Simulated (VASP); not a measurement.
**Ge: single point with PBE**

The system is Ge.

```
Ge
1.0
     1.51669    0.87566    2.45787
    -1.51669    0.87566    2.45787
     0.00000   -1.75132    2.45787
Ge
1
Cartesian
  0.0000 0.0000 0.0000
```

The cell was built by a generator and needn't be a form met in nature.

```json
{
 "Program": "VASP 6.6.1",
 "Task": "single point",
 "Functional": "PBE",
 "Potentials or basis": "VASP PAW PBE potentials, release 64 (Ge_d)",
 "Cutoff": "520 eV",
 "k mesh": "21 × 21 × 21",
 "Occupations": "gaussian, width 0.1 eV",
 "Spin": "no spin polarisation"
}
```

```yaml
Pressure: 0.0 GPa
Band_gap_on_the_k_mesh: none (metal or under the smearing width)
```

Levels at points of the mesh, in eV from the Fermi level:
```csv
k point,band 5,band 6,band 7,band 8,band 9,band 10
"(0.00, 0.00, 0.00)",-24.77,-12.96,8.48,8.48,8.66,13.66
```

Run time: 91 s on 1 thread of Intel(R) Xeon(R) Platinum 8488C (Sapphire Rapids) (shared host), peak memory 0.31 GiB.
